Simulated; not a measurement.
Single run: CuS

The command:

```bash
dft run input.yaml --threads 1 --pin off --max-ram 2560MiB --backend cpu --events-out ev --progress --plain --runs-dir out
```

The input file (plane waves):

```yaml
crystal:
  lattice:
    - [0.0, 2.69470154, 2.69470154]
    - [2.69470154, 0.0, 2.69470154]
    - [2.69470154, 2.69470154, 0.0]
  atoms:
    - { symbol: Cu, position: [0.0, 0.0, 0.0] }
    - { symbol: S, position: [0.25, 0.25, 0.25] }
kpoints:
  mp_grid: { grid: [6, 6, 6], shift: [0, 0, 0] }
magnetization:
  spin_polarized: true
scf:
  occupations: { method: fermi_dirac, width: 0.0424 }
  mixing: { algorithm: broyden, beta: 0.95, ndim: 1, preconditioner: none }
  max_iter: 50
hamiltonian:
  pseudopotentials: { kind: paw }
  xc: r2scan
  hubbard:
    projectors: all-electron-ortho-atomic
    sites: [{ species: Cu, l: d, u_eff: 5.5 }]
basis:
  ecutwfc: 500
output:
  forces: true
  stress: true
  eigenvalues: true
```

Origin of the cell: a known structure type with other elements, at an estimated volume, so it need not be a known compound.

Output (shortened):

```
SCF iter   1: F=—  HF=-7536.133179 eV  Δρ=3.14e-2  dr2=9.72e-2  dr2_τ=1.03e-2  dr2_m=2.96e-1  M=1.000 μB ∫|m|=1.001 μB
SCF iter   2: F=—  HF=-7536.406521 eV  Δρ=1.53e-2  dr2=1.02e-1  dr2_τ=1.48e-3  dr2_m=3.97e-2  M=0.608 μB ∫|m|=0.616 μB  defer=2
SCF iter   3: F=—  HF=-7536.533544 eV  Δρ=2.91e-2  dr2=3.36e-1  dr2_τ=1.63e-3  dr2_m=5.66e-2  M=0.317 μB ∫|m|=0.357 μB  defer=5  κ⁻¹=1.0e0(r=1)
SCF iter   4: F=—  HF=-7536.554282 eV  Δρ=1.10e-2  dr2=9.87e-2  dr2_τ=1.29e-3  dr2_m=1.63e-3  M=0.158 μB ∫|m|=0.193 μB  defer=5  κ⁻¹=1.0e0(r=1)
[… 42 lines left out …]
SCF iter  47: F=-7536.550436 eV  HF=-7536.553684 eV  Δρ=2.69e-3  dr2=2.92e-3  dr2_τ=1.25e-5  dr2_m=4.44e-4  M=0.076 μB ∫|m|=0.077 μB  defer=3  κ⁻¹=1.0e0(r=1)
SCF iter  48: F=-7536.521955 eV  HF=-7536.559458 eV  Δρ=7.38e-3  dr2=3.29e-2  dr2_τ=7.59e-5  dr2_m=1.37e-3  M=0.077 μB ∫|m|=0.077 μB  κ⁻¹=1.0e0(r=1)
SCF iter  49: F=-7536.553055 eV  HF=-7536.549821 eV  Δρ=3.81e-3  dr2=3.97e-5  dr2_τ=6.95e-5  dr2_m=4.72e-3  M=0.077 μB ∫|m|=0.077 μB  κ⁻¹=1.0e0(r=1)
SCF iter  50: F=-7536.536864 eV  HF=-7536.533962 eV  Δρ=1.14e-2  dr2=1.63e-2  dr2_τ=3.54e-4  dr2_m=2.15e-2  M=0.074 μB ∫|m|=0.074 μB  κ⁻¹=1.0e0(r=1)
Error: did not converge after 50 iterations: magnetization_residual = 2.15e-2 (threshold 1.00e-7), under the density mixer `broyden`; raise `scf.max_iter`, which need not help a stalled SCF, […]
Occupation matrices written to <dir>
```

Problem. What went wrong?

Solution. It holds mixing far too strong: `scf.mixing` typed as { algorithm: broyden, beta: 0.95, ndim: 1, preconditioner: none }. The run did not converge.

The run took 14 s on 1 thread of Intel(R) Xeon(R) 6975P-C (Granite Rapids) (shared host), peak memory 0.41 GiB, from the program's own first density.
